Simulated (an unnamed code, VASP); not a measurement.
# Cross-check of Ga31P32 (V_Ga) between VASP and the unnamed code

One calculation is typed for both programs; each brings its own data sets. How far apart do they land? Of the first pair: The structure shown is the start of the unnamed-code relaxation below; VASP solves that cell, so the two are compared at the walk's first step.

Program: the unnamed code. Level of theory: plane waves, with VASP 6.6.1 beside it; PBE. Results are calculated unless marked as measured.

## Step 1: Starting point

The cell holds 63 atoms: 31 Ga and 32 P. Cell: a = 11.012 Å, b = 11.012 Å, c = 11.012 Å, α = 90.0°, β = 90.0°, γ = 90.0°. It derives from GaP (GaP (F-43m)). Nearest the centre at fractional (0.500, 0.500, 0.500): P53 at 2.36 Å, P35 at 2.38 Å, P56 at 2.40 Å, P46 at 2.42 Å, Ga16 at 3.84 Å, Ga31 at 3.85 Å, Ga15 at 3.86 Å, Ga29 at 3.88 Å.

As a file:

```cif
data_structure
_symmetry_space_group_name_H-M 'P 1'
_symmetry_Int_Tables_number 1
_cell_length_a 11.0120
_cell_length_b 11.0120
_cell_length_c 11.0120
_cell_angle_alpha 90.000
_cell_angle_beta 90.000
_cell_angle_gamma 90.000
_cell_volume 1335.35
loop_
_atom_site_label
_atom_site_type_symbol
_atom_site_fract_x
_atom_site_fract_y
_atom_site_fract_z
_atom_site_occupancy
Ga1 Ga 0.00312 0.99935 0.00324 1
Ga2 Ga 0.00181 0.25308 0.25281 1
Ga3 Ga 0.24987 0.00453 0.24973 1
Ga4 Ga 0.24649 0.25017 0.99713 1
Ga5 Ga 0.00202 0.99896 0.49607 1
Ga6 Ga 0.00348 0.25246 0.74844 1
Ga7 Ga 0.25095 0.99562 0.74926 1
Ga8 Ga 0.24672 0.24843 0.49729 1
Ga9 Ga 0.99605 0.49836 0.00153 1
Ga10 Ga 0.00454 0.75008 0.24989 1
Ga11 Ga 0.24898 0.50113 0.24572 1
Ga12 Ga 0.24663 0.74716 0.00111 1
Ga13 Ga 0.00216 0.50353 0.50187 1
Ga14 Ga 0.00330 0.75000 0.74688 1
Ga15 Ga 0.25022 0.49852 0.74571 1
Ga16 Ga 0.25330 0.74701 0.49914 1
Ga17 Ga 0.49825 0.99759 0.00342 1
Ga18 Ga 0.49899 0.24580 0.25140 1
Ga19 Ga 0.75297 0.99947 0.25339 1
Ga20 Ga 0.74731 0.24640 0.00065 1
Ga21 Ga 0.50230 0.99874 0.49630 1
Ga22 Ga 0.50329 0.24897 0.74705 1
Ga23 Ga 0.74690 0.00331 0.75012 1
Ga24 Ga 0.75430 0.24976 0.50143 1
Ga25 Ga 0.50066 0.49582 0.99835 1
Ga26 Ga 0.49834 0.74641 0.24777 1
Ga27 Ga 0.75134 0.49620 0.25209 1
Ga28 Ga 0.75294 0.75343 0.00044 1
Ga29 Ga 0.50426 0.74858 0.74934 1
Ga30 Ga 0.75044 0.49552 0.75056 1
Ga31 Ga 0.74826 0.74675 0.49735 1
P32 P 0.12785 0.12148 0.37533 1
P33 P 0.12225 0.37835 0.12634 1
P34 P 0.37904 0.12454 0.12702 1
P35 P 0.37804 0.37176 0.37592 1
P36 P 0.12296 0.12186 0.87757 1
P37 P 0.12276 0.37662 0.62860 1
P38 P 0.37928 0.12653 0.62494 1
P39 P 0.37181 0.37209 0.87641 1
P40 P 0.12057 0.62449 0.37415 1
P41 P 0.12074 0.87355 0.12438 1
P42 P 0.37188 0.62354 0.12796 1
P43 P 0.37899 0.87480 0.37715 1
P44 P 0.12790 0.62754 0.87739 1
P45 P 0.12753 0.87335 0.62839 1
P46 P 0.37200 0.62452 0.62837 1
P47 P 0.37315 0.87183 0.87232 1
P48 P 0.62132 0.12586 0.37248 1
P49 P 0.62137 0.37699 0.12313 1
P50 P 0.87248 0.12430 0.12871 1
P51 P 0.87579 0.37176 0.37192 1
P52 P 0.62268 0.12162 0.87304 1
P53 P 0.62359 0.37333 0.62102 1
P54 P 0.87883 0.12306 0.62647 1
P55 P 0.87536 0.37874 0.87755 1
P56 P 0.62224 0.62687 0.37191 1
P57 P 0.62220 0.87348 0.12177 1
P58 P 0.87234 0.62806 0.12705 1
P59 P 0.87573 0.87544 0.37054 1
P60 P 0.62929 0.62352 0.87518 1
P61 P 0.62558 0.87052 0.62543 1
P62 P 0.87484 0.62091 0.62305 1
P63 P 0.87290 0.87341 0.87130 1
```

## Step 2: unnamed code: relaxation, PBE

The unnamed code runs on its default PAW (the set named soft_2) files.

The two programs are compared at the cell with which this relaxation starts, whose forces are those of its first step.

File input.yaml:

```yaml
crystal:
  lattice:
    - [5.50598403, 0.0, 0.0]
    - [0.0, 0.0, -5.50598403]
    - [0.0, 5.50598403, 0.0]
  atoms:
    - { symbol: Ga, position: [0.0, 0.0, 0.0] }
    - { symbol: Ga, position: [0.0, 0.5, 0.5] }
    - { symbol: Ga, position: [0.5, 0.0, 0.5] }
    - { symbol: Ga, position: [0.5, 0.5, 0.0] }
    - { symbol: P, position: [0.25, 0.25, 0.75] }
    - { symbol: P, position: [0.25, 0.75, 0.25] }
    - { symbol: P, position: [0.75, 0.25, 0.25] }
    - { symbol: P, position: [0.75, 0.75, 0.75] }
  supercell: [2, 2, 2]
  defects: [{ vacancy: 56 }]
basis:
  ecutwfc: 420
  xc_grid: 2
hamiltonian:
  xc: pbe
kpoints:
  mp_grid: { grid: [1, 1, 1] }
magnetization:
  spin_polarized: true
  initial_magnetization: 3
  spin_locking: { lock_magnetization: hard }
scf:
  occupations: { method: fermi_dirac, width: 0.01 }
  max_iter: 60
output:
  forces: true
  charged_corrections: { epsilon: 10.63, static_epsilon: 12.86 }
relax:
  f_tol: 0.01
  max_steps: 80
  random_displacement: { amplitude: 0.05, seed: 4203 }
checkpoint:
  write: "../q0_M3.relax_smeared.run"
  compress: false
  write_wavefunctions: true
  write_every: 100000
```

Launch:

```console
dft run input.yaml --threads 8 --pin off --max-ram 14131MiB --backend cpu --events-out ev --progress --plain --runs-dir out
```

Numbers of over 12 decimals in the logs are rounded to 6 here.

Log:

```text
Engine: dft, aarch64-unknown-linux-gnu
Pseudopotentials: kind: paw
Pseudopotential: Ga, paw, valence charge 13, recommended cutoff 420 eV (normal), Ga.paw
Pseudopotential: P, paw, valence charge 5, recommended cutoff 420 eV (normal), P.paw
Functional definition: PBE
  parameter kappa = 0.804
  parameter beta = 0.066725
  exchange = pbe_x(kappa = kappa, mu = beta*pi^2/3)
  correlation = pbe_c(beta = beta)
Crystal: 63 atoms, lattice volume = 1335.349 Å³
Basis set: ecut = 420 eV, 26001 PW (Γ), exchange–correlation on 150×150×150 points (8 copies of the dense FFT grid, shifted against one another)
Bands: 346, of which v1, the nominal top of the filled ones, is band 282 counted from 1 (281 counted from 0)
Symmetry: 1 space group operations
k-points: 1
Non-local potential: Ga, projectors of the file, l = 0: 2, l = 1: 2, l = 2: 3, l = 3: 1
Non-local potential: P, projectors of the file, l = 0: 2, l = 1: 2, l = 2: 2
PAW form: soft (Blöchl's): semilocal exchange-correlation on the pseudo side does not see the compensation charge
PAW one-centre angular grid: Ga, 590 points (default); XC on 64 Gauss nodes
PAW one-centre angular grid: P, 110 points (default); XC on 64 Gauss nodes
Initial density: superposition of atomic densities (chi_scale 0.1, normalization cell)
Starting moments: Σ|m| = 3 μB on 63 of 63 sites
Initial wavefunctions: pseudopotential atomic-orbital guess
Functional: x = pbe(κ = 0.804, μ = 0.219515), c = pbe(β = 0.066725)
SCF iter   1: F=—  HF=-141481.250586 eV  |F-HF|=—  |Δ(HF+E_count)|=         —  Δρ=2.30e-2 (↑2.30e-2 ↓2.23e-2)  dr2=3.15e1  dr2_m=2.38e-1  M=3.000 μB ∫|m|=3.026 μB  β_m=0.30  ethr=3.10e-3  ⟨swp⟩=7.0  Hψ=2818  notcnv=0  defer=23
preconditioner: auto → Resta (q_TF=auto, 2.363 Å⁻¹)  ε∞=4.3  [insulator: Δε(μ)=0.474 eV  Ē_g=13.212 eV  σ=0.010 eV  W_gap=1.00  n_scr=304 (ndim 8)  ℏωp=24.1 eV  f_vac=0.000  D(μ)=0.00/eV (n_scr^D=0)  ε∞_Penn≈4.3]
spin=Collinear: Resta preconditioning applied to the charge; magnetization (m = ρ↑ − ρ↓) channel mixes plain (no charge-response kernel on spin).
SCF iter   2: F=—  HF=-141476.184747 eV  |F-HF|=—  |Δ(HF+E_count)|=    5.07e0  Δρ=1.67e-2 (↑1.65e-2 ↓1.67e-2)  dr2=1.44e1  dr2_m=1.43e-1  M=3.000 μB ∫|m|=3.051 μB  β_m=0.58  ethr=3.10e-3  ⟨swp⟩=2.0  Hψ=814  notcnv=0  defer=111
SCF iter   3: F=—  HF=-141473.461894 eV  |F-HF|=—  |Δ(HF+E_count)|=    2.72e0  Δρ=4.16e-3 (↑4.16e-3 ↓3.81e-3)  dr2=8.66e-1  dr2_m=3.59e-3  M=3.000 μB ∫|m|=3.139 μB  β_m=0.57  ethr=2.56e-3  ⟨swp⟩=3.0  Hψ=865  notcnv=0  defer=111
SCF iter   4: F=—  HF=-141473.335058 eV  |F-HF|=—  |Δ(HF+E_count)|=   1.27e-1  Δρ=1.58e-3 (↑1.55e-3 ↓1.58e-3)  dr2=1.69e-1  dr2_m=1.10e-3  M=3.000 μB ∫|m|=3.181 μB  β_m=0.70  ethr=1.54e-4  ⟨swp⟩=3.5  Hψ=1172  notcnv=0  defer=111
SCF iter   5: F=—  HF=-141473.400918 eV  |F-HF|=—  |Δ(HF+E_count)|=   6.59e-2  Δρ=4.11e-4 (↑4.11e-4 ↓3.97e-4)  dr2=1.37e-2  dr2_m=4.26e-5  M=3.000 μB ∫|m|=3.198 μB  β_m=0.85  ethr=3.01e-5  ⟨swp⟩=3.0  Hψ=942  notcnv=0  defer=111
SCF iter   6: F=—  HF=-141473.418196 eV  |F-HF|=—  |Δ(HF+E_count)|=   1.73e-2  Δρ=2.51e-4 (↑2.08e-4 ↓2.51e-4)  dr2=7.23e-3  dr2_m=3.25e-5  M=3.000 μB ∫|m|=3.200 μB  β_m=0.74  ethr=2.43e-6  ⟨swp⟩=3.0  Hψ=1191  notcnv=0  defer=111
SCF iter   7: F=—  HF=-141473.418762 eV  |F-HF|=—  |Δ(HF+E_count)|=   5.66e-4  Δρ=7.21e-5 (↑6.73e-5 ↓7.21e-5)  dr2=2.23e-4  dr2_m=3.13e-6  M=3.000 μB ∫|m|=3.199 μB  β_m=0.85  ethr=1.28e-6  ⟨swp⟩=2.5  Hψ=1096  notcnv=0  defer=111
SCF iter   8: F=—  HF=-141473.418376 eV  |F-HF|=—  |Δ(HF+E_count)|=   3.86e-4  Δρ=1.87e-5 (↑1.87e-5 ↓1.82e-5)  dr2=2.45e-5  dr2_m=2.59e-7  M=3.000 μB ∫|m|=3.198 μB  β_m=0.85  ethr=3.97e-8  ⟨swp⟩=3.0  Hψ=1258  notcnv=0  defer=111
SCF iter   9: F=—  HF=-141473.418393 eV  |F-HF|=—  |Δ(HF+E_count)|=   1.76e-5  Δρ=9.04e-6 (↑7.87e-6 ↓9.04e-6)  dr2=5.99e-6  dr2_m=8.28e-8  M=3.000 μB ∫|m|=3.198 μB  β_m=0.74  ethr=4.35e-9  ⟨swp⟩=2.5  Hψ=1145  notcnv=0  defer=111
SCF iter  10: F=—  HF=-141473.418393 eV  |F-HF|=—  |Δ(HF+E_count)|=   4.72e-8  Δρ=3.31e-6 (↑2.39e-6 ↓3.31e-6)  dr2=9.33e-7  dr2_m=2.41e-8  M=3.000 μB ∫|m|=3.198 μB  β_m=0.87  ethr=4.44e-10  ⟨swp⟩=4.0  Hψ=2387  notcnv=0
SCF iter  11: F=-141473.418394 eV  HF=-141473.418394 eV  |F-HF|=5.19e-8  |Δ(HF+E_count)|=   7.28e-7  Δρ=1.44e-6 (↑1.43e-6 ↓1.44e-6)  dr2=1.45e-7  dr2_m=1.67e-9  M=3.000 μB ∫|m|=3.198 μB  ethr=1.66e-10  ⟨swp⟩=3.5  Hψ=1828  notcnv=0
SCF 1 converged in 11 iterations: F = -141473.418394 eV  dr2 = 1.45e-7
  greatest PAW one-centre occupation: 0.995 electrons in one spin orbital (limit 2), on the Ga atom at site 27 (counted from 0), in its partial waves of l = 2
relax step   1: F+E_penalty+E_count = -141473.41839396 eV  Δ(F+E_penalty+E_count) = +0.000e0 eV  max|allowed force component| = 1.008e0 eV/Å  Δτ_max = 0.0000 Å  (11 SCF iters, dr2 threshold 2.50e-6 eV, accepted)
Initial density: handed on by an earlier stage of this run
[...]
k-point 0 ↓: bands = [... 278 lower, 6.2840, 6.2842, 6.9146, 6.9148, 6.9154, 8.1253, 8.1410, 8.1410, ... 60 higher]
--- Relaxed structure (4 steps of the walk, 4 accepted, 0 SCFs on fresh bases) ---
  F+E_penalty+E_count = -141474.38242267 eV   max|allowed force component| = 2.139e-3 eV/Å
  atoms:
    - { symbol: Ga, position: [5.4123177229516324e-5, -0.000850365, -0.000187604] }
    - { symbol: Ga, position: [-0.000117907, 0.249497, 0.250172] }
    - { symbol: Ga, position: [0.250401, -0.00101752, 0.250162] }
    - { symbol: Ga, position: [0.250430, 0.249513, -0.000380057] }
    - { symbol: P, position: [0.125254, 0.124341, 0.374525] }
    - { symbol: P, position: [0.125274, 0.373826, 0.125022] }
    - { symbol: P, position: [0.374747, 0.124360, 0.125028] }
    - { symbol: P, position: [0.377940, 0.377015, 0.377667] }
    - { symbol: Ga, position: [5.9331465144116486e-5, -0.000837766, 0.499839] }
    - { symbol: Ga, position: [0.00026296, 0.249533, 0.749465] }
    - { symbol: Ga, position: [0.250434, -0.000682245, 0.749434] }
    - { symbol: Ga, position: [0.252593, 0.251680, 0.498484] }
    - { symbol: P, position: [0.125068, 0.124132, 0.874817] }
    - { symbol: P, position: [0.125540, 0.374253, 0.624721] }
    - { symbol: P, position: [0.375151, 0.124610, 0.624707] }
    - { symbol: P, position: [0.375153, 0.374213, 0.874314] }
    - { symbol: Ga, position: [5.450444534350536e-5, 0.499106, -0.000191846] }
    - { symbol: Ga, position: [0.000216028, 0.748785, 0.250195] }
    - { symbol: Ga, position: [0.252580, 0.497837, 0.252342] }
    - { symbol: Ga, position: [0.250387, 0.748773, -4.008658639439989e-5] }
    - { symbol: P, position: [0.125524, 0.624052, 0.374912] }
    - { symbol: P, position: [0.125042, 0.874133, 0.124813] }
    - { symbol: P, position: [0.375120, 0.624033, 0.125255] }
    - { symbol: P, position: [0.375129, 0.873668, 0.374889] }
    - { symbol: Ga, position: [4.047809205656734e-5, 0.499141, 0.499816] }
    - { symbol: Ga, position: [-0.000113408, 0.748778, 0.749447] }
    - { symbol: Ga, position: [0.252594, 0.500479, 0.747280] }
    - { symbol: Ga, position: [0.252589, 0.746615, 0.501132] }
    - { symbol: P, position: [0.125239, 0.624410, 0.874607] }
    - { symbol: P, position: [0.125271, 0.873933, 0.625117] }
    - { symbol: P, position: [0.377921, 0.621319, 0.621986] }
    - { symbol: P, position: [0.374750, 0.873932, 0.874609] }
    - { symbol: Ga, position: [0.500031, -0.000846222, -0.000183088] }
    - { symbol: Ga, position: [0.498735, 0.251651, 0.252349] }
    - { symbol: Ga, position: [0.749669, -0.000689117, 0.250185] }
    - { symbol: Ga, position: [0.749692, 0.249493, -7.518861630956615e-6] }
    - { symbol: P, position: [0.624960, 0.124602, 0.374921] }
    - { symbol: P, position: [0.624952, 0.374210, 0.125281] }
    - { symbol: P, position: [0.875039, 0.124130, 0.124827] }
    - { symbol: P, position: [0.874580, 0.374213, 0.374900] }
    - { symbol: Ga, position: [0.500048, -0.000876528, 0.499810] }
    - { symbol: Ga, position: [0.501391, 0.251655, 0.747268] }
    - { symbol: Ga, position: [0.749709, -0.00101439, 0.749481] }
    - { symbol: Ga, position: [0.747535, 0.251656, 0.501136] }
    - { symbol: P, position: [0.625339, 0.124337, 0.874622] }
    - { symbol: P, position: [0.622200, 0.376989, 0.621946] }
    - { symbol: P, position: [0.874865, 0.124369, 0.625147] }
    - { symbol: P, position: [0.874844, 0.373827, 0.874615] }
    - { symbol: Ga, position: [0.500050, 0.499119, -0.000202085] }
    - { symbol: Ga, position: [0.501332, 0.746627, 0.252296] }
    - { symbol: Ga, position: [0.747536, 0.500425, 0.252316] }
    - { symbol: Ga, position: [0.749695, 0.748772, -0.000338109] }
    - { symbol: P, position: [0.622250, 0.621358, 0.377594] }
    - { symbol: P, position: [0.625337, 0.873940, 0.125010] }
    - { symbol: P, position: [0.874866, 0.624429, 0.125024] }
    - { symbol: P, position: [0.874839, 0.873953, 0.374536] }
    - { symbol: Ga, position: [0.498775, 0.746623, 0.747307] }
    - { symbol: Ga, position: [0.747524, 0.497801, 0.747291] }
    - { symbol: Ga, position: [0.747536, 0.746633, 0.498517] }
    - { symbol: P, position: [0.624980, 0.624034, 0.874361] }
    - { symbol: P, position: [0.624981, 0.873684, 0.624747] }
    - { symbol: P, position: [0.874570, 0.624044, 0.624734] }
    - { symbol: P, position: [0.875059, 0.874128, 0.874828] }
```

Elapsed: 1.7 min, on 8 threads of Arm Neoverse N1, shared host; peak memory 2.8 GiB.

## Step 3: VASP: single point, PBE, start cell, pair 1

The same cell, functional, mesh and smearing now go to VASP, with its own data sets.

Lines of VASP's logs that name or quote its potential files are left out.

File INCAR:

```
SYSTEM = Ga31P32
PREC = Accurate
ENCUT = 400
EDIFF = 1E-06
NELM = 200
ISMEAR = -1
SIGMA = 0.01
LREAL = Auto
ALGO = Normal
GGA = PE
NBANDS = 328
ISPIN = 2
MAGMOM = 0 0 0 0 0.01 0 0 0 0.01 0 0 0 -0 0 0 0 0.01 0 0 0 -0 0 0 0 -0 0 0 0 0 0 0 0.04 0.04 0.04 0.22 0.02 0.01 0.01 0.01 0.01 0.02 0.01 0.01 0.04 0.04 0.22 0.04 0.01 0.01 0.02 0.01 0.04 0.22 0.04 0.04 0.22 0.04 0.04 0.04 0.01 0.01 0.01 0.02
LORBIT = 11
LWAVE = .FALSE.
LCHARG = .FALSE.
ISIF = 2
NUPDOWN = 3
LASPH = .TRUE.
GGA_COMPAT = .FALSE.
NCORE = 2
```

File POSCAR:

```
Ga31P32
1.0
   11.0119680541      0.0000000000      0.0000000000
    0.0000000000      0.0000000000    -11.0119680541
    0.0000000000     11.0119680541      0.0000000000
Ga P
31 32
Direct
    0.0031157010      0.9993455302      0.0032373868
    0.0018054902      0.2530785584      0.2528069448
    0.2498709574      0.0045306161      0.2497297474
    0.2464879108      0.2501714486      0.9971273073
    0.0020181679      0.9989630373      0.4960670947
    0.0034794870      0.2524617749      0.7484350626
    0.2509489663      0.9956213095      0.7492631616
    0.2467156631      0.2484250759      0.4972891288
    0.9960524767      0.4983618707      0.0015329685
    0.0045385166      0.7500798186      0.2498920253
    0.2489759311      0.5011311305      0.2457235606
    0.2466304830      0.7471644450      0.0011055245
    0.0021618297      0.5035261611      0.5018733230
    0.0033023162      0.7499962731      0.7468837504
    0.2502208494      0.4985168839      0.7457142047
    0.2533031322      0.7470050730      0.4991422944
    0.4982459060      0.9975873522      0.0034232755
    0.4989931839      0.2457999321      0.2514007475
    0.7529741241      0.9994716657      0.2533899469
    0.7473104680      0.2464008238      0.0006543789
    0.5023035821      0.9987374646      0.4962964815
    0.5032949581      0.2489692112      0.7470509322
    0.7468990066      0.0033146664      0.7501155978
    0.7543038591      0.2497608045      0.5014268996
    0.5006637299      0.4958220886      0.9983504311
    0.4983369887      0.7464129899      0.2477676094
    0.7513380859      0.4961966810      0.2520882722
    0.7529377092      0.7534336241      0.0004433358
    0.5042621785      0.7485820845      0.7493368088
    0.7504446943      0.4955162395      0.7505610223
    0.7482569836      0.7467472626      0.4973546030
    0.1278492630      0.1214805558      0.3753338168
    0.1222495374      0.3783532589      0.1263442641
    0.3790416009      0.1245443134      0.1270184397
    0.3780424153      0.3717570719      0.3759183626
    0.1229596738      0.1218603245      0.8775682923
    0.1227627063      0.3766180559      0.6286045297
    0.3792763455      0.1265251582      0.6249428773
    0.3718098327      0.3720911630      0.8764063746
    0.1205699103      0.6244895523      0.3741455641
    0.1207420866      0.8735507543      0.1243784030
    0.3718838431      0.6235446712      0.1279644105
    0.3789934714      0.8747972163      0.3771512031
    0.1279044757      0.6275442288      0.8773889420
    0.1275329708      0.8733536960      0.6283896726
    0.3719969927      0.6245209727      0.6283717830
    0.3731459245      0.8718340766      0.8723249970
    0.6213248137      0.1258577934      0.3724754721
    0.6213728524      0.3769921943      0.1231314869
    0.8724772859      0.1243000337      0.1287097813
    0.8757945857      0.3717594330      0.3719204396
    0.6226816103      0.1216243993      0.8730387659
    0.6235933456      0.3733279083      0.6210197820
    0.8788326439      0.1230621078      0.6264737571
    0.8753616023      0.3787386577      0.8775510383
    0.6222399090      0.6268652403      0.3719147186
    0.6222010422      0.8734768347      0.1217655185
    0.8723384369      0.6280560356      0.1270475898
    0.8757316542      0.8754392451      0.3705403957
    0.6292889669      0.6235201525      0.8751760768
    0.6255756433      0.8705169642      0.6254326171
    0.8748368096      0.6209050886      0.6230451238
    0.8729011883      0.8734133583      0.8712994764
```

File KPOINTS:

```
Automatic mesh
0
Gamma
1 1 1
0 0 0
```

Potentials, in the order of the species: Ga_d and P (PBE family, release 64).

Launch:

```console
mpirun -np 8 vasp_gam
```

Log:

```text
[banner, memory and clock lines left out]
running    8 mpi-ranks, on    1 nodes
[...]
LDA part: xc-table for (Slater+PW92), standard interpolation
 POSCAR, INCAR and KPOINTS ok, starting setup
[...]
entering main loop
       N       E                     dE             d eps       ncg     rms          rms(c)
DAV:   1     0.910734407162E+04    0.91073E+04   -0.19793E+05  1432   0.251E+03
DAV:   2     0.215903447111E+04   -0.69483E+04   -0.67254E+04  1312   0.709E+02
DAV:   3     0.222042952227E+02   -0.21368E+04   -0.20111E+04  1648   0.247E+02
DAV:   4    -0.268596241404E+03   -0.29080E+03   -0.27995E+03  1624   0.880E+01
[...]
DAV:  17    -0.279730907506E+03   -0.56795E-05   -0.35487E-05  1440   0.422E-02    0.641E-03
DAV:  18    -0.279730909778E+03   -0.22716E-05   -0.20642E-05  1672   0.188E-02    0.326E-03
DAV:  19    -0.279730910209E+03   -0.43138E-06   -0.26065E-06   984   0.607E-03
   1 F= -.27973091E+03 E0= -.27973091E+03  d E =-.873970E-12  mag=     3.0000
```

Parts of OUTCAR (step 3):

```text
  FREE ENERGIE OF THE ION-ELECTRON SYSTEM (eV)
  ---------------------------------------------------
  free  energy   TOTEN  =      -279.7309102092 eV

  energy  without entropy=     -279.7309102092  energy(sigma->0) =     -279.73091021

 magnetization (x)
# of ion       s       p       d       tot
------------------------------------------
    1       -0.001   0.000   0.002   0.002
    2       -0.001  -0.000   0.002   0.000
    3       -0.001  -0.001   0.002  -0.000
    4       -0.001  -0.000   0.002   0.000
    5       -0.003   0.009   0.005   0.011
    6       -0.001  -0.000   0.002   0.000
    7       -0.001  -0.000   0.002   0.001
    8       -0.002   0.005   0.006   0.008
    9       -0.003   0.010   0.005   0.012
   10       -0.001  -0.001   0.002   0.000
   11       -0.002   0.005   0.005   0.008
   12       -0.001  -0.000   0.002   0.001
   13       -0.000  -0.001   0.001  -0.000
[...]
--------------------------------------------------
tot          0.033   1.457   0.116   1.606

[... 1 further part left out ...]
```

The run ends at a pressure of 0.09 GPa, with forces up to 1.1 eV/Å.

## Step 4: Differences

Known differences besides the potentials themselves: VASP starts from the moments at which the unnamed code ended; the cutoff is 420 eV in the unnamed code and 400 eV in VASP (PREC = Accurate, projectors in real space). Total energies have different zeros and are not compared.

Forces on 10 of the 63 atoms, those with the largest forces and the largest differences (eV/Å; atoms numbered as in POSCAR):

```tsv
atom	unnamed code x, y, z	VASP x, y, z
Ga1	-0.944, -0.297, 0.024	-0.941, -0.297, 0.025
Ga2	0.028, -0.301, 0.516	0.024, -0.300, 0.511
Ga11	0.213, 0.956, 0.395	0.217, 0.951, 0.395
Ga12	0.496, 0.093, -0.358	0.493, 0.089, -0.354
Ga15	0.179, 0.614, -0.206	0.182, 0.609, -0.209
P34	-0.827, -0.515, -0.083	-0.823, -0.513, -0.083
P41	0.864, 0.225, -0.240	0.859, 0.225, -0.240
P44	-0.659, -0.357, 0.670	-0.656, -0.354, 0.666
P48	0.952, 0.399, 0.272	0.948, 0.396, 0.272
P55	-0.058, -0.165, 1.008	-0.056, -0.165, 1.003
```

The forces differ by 2.6 meV/Å r.m.s., which is 0.6 % of the r.m.s. force of 0.398 eV/Å (both taken over all components). Moments aren't recorded for both runs of this pair, so they may hold unlike magnetic states.

## Step 5: unnamed code: relaxation, PBE

This run makes the geometry at which the two programs are then compared.

The structure compared here is the end of the unnamed-code relaxation.

This is the run of step 2 again, met here at its other cell.

(Continued in part 2 of 2.)

[Lines on the potential files, build, host, timing and source positions are cut from VASP's logs without a mark.]

[Logs are printed without paths, hosts, clocks, repeated set-up lines and the standing remarks that a program may print on its own settings, such as how far it seeks lower states.]

[Hosts, paths, dates, database ids (printed as entryN), source tags and the programs' standing remarks are cut or masked in the printed files.]

[VASP runs that did not converge can be left out without a line of their own.]
